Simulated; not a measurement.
# TiBO3: relaxing cell and atoms, part 2 of 2

Wanted: the geometry at rest of TiBO3 (a structure type of another compound, with these elements put in), relaxing cell and atoms, and its electronic structure there.

DFT, r2SCAN, with U_eff = 6.41 eV on atom 1 d, U_eff = 6.41 eV on atom 2 d, U_eff = 2.59 eV on atom 5 p, U_eff = 2.59 eV on atom 6 p, U_eff = 2.59 eV on atom 7 p, U_eff = 2.59 eV on atom 8 p, U_eff = 2.59 eV on atom 9 p, U_eff = 2.59 eV on atom 10 p, collinear spin, plane waves, PAW. Relaxing cell and atoms. The steps go on from the part before.

### Step 4. Total and projected density of states

Counts of states in windows (eV from the Fermi level; tetrahedra), total and projected:

| from | to | total | up | down | B p | O p | Ti d |
| --- | --- | --- | --- | --- | --- | --- | --- |
| -7.0 | -6.5 | 1.75 | 0.92 | 0.83 | 0.26 | 1.30 | 0.08 |
| -6.5 | -6.0 | 1.34 | 0.61 | 0.73 | 0.20 | 0.99 | 0.11 |
| -6.0 | -5.5 | 1.96 | 1.37 | 0.59 | 0.04 | 1.52 | 0.29 |
| -5.5 | -5.0 | 3.35 | 1.59 | 1.77 | 0.04 | 2.80 | 0.40 |
| -5.0 | -4.5 | 4.62 | 2.23 | 2.39 | 0.05 | 4.08 | 0.37 |
| -4.5 | -4.0 | 3.96 | 2.24 | 1.71 | 0.03 | 3.41 | 0.43 |
| -4.0 | -3.5 | 3.82 | 2.02 | 1.81 | 0.03 | 3.31 | 0.42 |
| -3.5 | -3.0 | 3.19 | 1.39 | 1.81 | 0.03 | 2.74 | 0.37 |
| -3.0 | -2.5 | 1.19 | 1.19 | 0.00 | 0.02 | 0.76 | 0.40 |
| -2.5 | -2.0 | 0.00 | 0.00 | 0.00 | 0.00 | 0.00 | 0.00 |
| -2.0 | -1.5 | 0.00 | 0.00 | 0.00 | 0.00 | 0.00 | 0.00 |
| -1.5 | -1.0 | 0.00 | 0.00 | 0.00 | 0.00 | 0.00 | 0.00 |
| -1.0 | -0.5 | 0.00 | 0.00 | 0.00 | 0.00 | 0.00 | 0.00 |
| -0.5 | 0.0 | 0.00 | 0.00 | 0.00 | 0.00 | 0.00 | 0.00 |
| 0.0 | 0.5 | 0.00 | 0.00 | 0.00 | 0.00 | 0.00 | 0.00 |
| 0.5 | 1.0 | 0.00 | 0.00 | 0.00 | 0.00 | 0.00 | 0.00 |
| 1.0 | 1.5 | 0.00 | 0.00 | 0.00 | 0.00 | 0.00 | 0.00 |
| 1.5 | 2.0 | 0.00 | 0.00 | 0.00 | 0.00 | 0.00 | 0.00 |
| 2.0 | 2.5 | 0.00 | 0.00 | 0.00 | 0.00 | 0.00 | 0.00 |
| 2.5 | 3.0 | 2.30 | 2.30 | 0.00 | 0.03 | 0.08 | 2.14 |
| 3.0 | 3.5 | 2.09 | 1.69 | 0.40 | 0.04 | 0.10 | 1.91 |

On the mesh the valence top lies at -2.58 eV and the conduction bottom at 2.63 eV on this scale.

### Step 5. Charges and moments

Gathered by element (positive charge: electrons given up): Löwdin charges also hold the electrons that the projection spills.

```
element  atoms  Bader charge (e)  Bader volume (Å³)  Löwdin charge (e)  Bader moment, size (μB)
     Ti      2             +2.33                8.2              +1.78                     0.94
      B      2             +2.46                1.4              +0.62                     0.00
      O      6             -1.60               13.1              -0.73                     0.02
```

The Löwdin projection spills 0.6 % of the electrons and depends on the orbitals chosen; where it disagrees with Bader's partition, neither is an observable.

Eigenvalues of the corrected shells' occupation matrices (the six least like closed shells):

| atom | shell | spin | eigenvalues |
| --- | --- | --- | --- |
| Ti1 | d | up | 0.04 0.06 0.16 0.19 0.99 |
| Ti1 | d | down | 0.03 0.04 0.05 0.15 0.17 |
| Ti2 | d | up | 0.04 0.06 0.16 0.19 0.99 |
| Ti2 | d | down | 0.03 0.04 0.05 0.15 0.17 |
| O5 | p | up | 0.81 0.85 0.90 |
| O5 | p | down | 0.81 0.86 0.90 |
| O6 | p | up | 0.81 0.85 0.91 |
| O6 | p | down | 0.81 0.85 0.90 |
| O7 | p | up | 0.81 0.85 0.91 |
| O7 | p | down | 0.81 0.85 0.90 |
| O8 | p | up | 0.81 0.85 0.90 |
| O8 | p | down | 0.81 0.86 0.90 |

The main site moments: Ti1 up, Ti2 up.

### Step 6. Fields in real space

Maps in the plane spanned by a and b at height 0.250 along c (axes of the input's cell), one cell: a runs left to right (14 points from zero), b bottom to top (14 points), 120° apart. Near the nuclei they are pseudo-fields.

Valence density. Ten steps from '0' (0.07 e/Å³) to '9' (7.24 e/Å³), finer at the low end (step k begins (100^(k/10) - 1)/99 of the way up):
```
57753101221013
89852000000025
99842001211248
98521124432368
65211357754567
32002589865455
20014899863343
20025898654553
21135775456775
21124432368985
20012112489984
00000002589852
01221013577531
24442012443201
```

ELF. Ten even steps from '0' (0.01) to '9' (0.86):
```
99996001321007
96996000000049
34992001320178
69950058861289
98500699983499
42004996893177
00028943990022
20049968931774
50069998349998
50058861288699
20013201783499
00000004996995
01321007999960
58974005887400
```

Atoms within 0.2 Å of the plane, in fractions of a and b: B at (0.75, 0.50), O at (0.46, 0.50), O at (0.75, 0.21), O at (0.04, 0.79).

At the density minimum on some short contacts:

| contact | length (Å) | minimum at (fraction) | density (e/Å³) | ELF |
| --- | --- | --- | --- | --- |
| B4–O10 | 1.370 | none clear | – | – |
| Ti2–O6 | 2.084 | deep in a PAW sphere | – | – |

### Step 7. Outcome

What follows sums up all 2 parts.

| quantity | value |
| --- | --- |
| moves | 8 |
| energy gained | 58.5 meV/atom |
| largest move | 0.04 Å (O) |
| space group (0.01 Å), before / after | R-3c / C2/c |
| cell | a = 4.762 Å, b = 4.697 Å, c = 5.752 Å, α = 114.03°, β = 89.97°, γ = 120.48° |
| volume | 9.77 Å³/atom (-2.5 %) |
| pressure at the end | 0.03 GPa |
| gap (mesh) | 5.21 eV, indirect |
| least direct gap | 5.37 eV |
| gap on the mesh, spin up / down | 5.21 / 6.43 eV |
| Bader charges | Ti +2.33, B +2.46, O -1.60 e |
| net moment | 2.00 μB per cell |
| largest moment | 0.94 μB on Ti (Bader basin) |

**Reading.** The volume shrank by 2.5 %, and the largest move of an atom is 0.04 Å apart from the change of the cell; the energy fell by 58.5 meV per atom. Within 0.01 Å the space group went from R-3c to C2/c. It is gapped: 5.21 eV, with the least direct gap at 5.37 eV; within 0.7 eV of the edges the states project mainly on O p (74 %) and Ti d (24 %) below and Ti d (92 %) above. B loses most charge (+2.46 e on average) and O gains most (-1.60 e). Spin sits mostly on Ti (0.94 μB); the arrangement is parallel, with 2.00 μB net per cell.

Keep in mind: the program displaced the start to leave a saddle point; one start, so the state may not be the lowest.

The run behind this (10 atoms in its input) took 33 min of wall time on 2 threads (processor not recorded). Command: `dft run input.yaml --threads 2 --pin off --max-ram 4096MiB --backend cpu --events-out ev --progress --plain --runs-dir out`. The program was a development build.
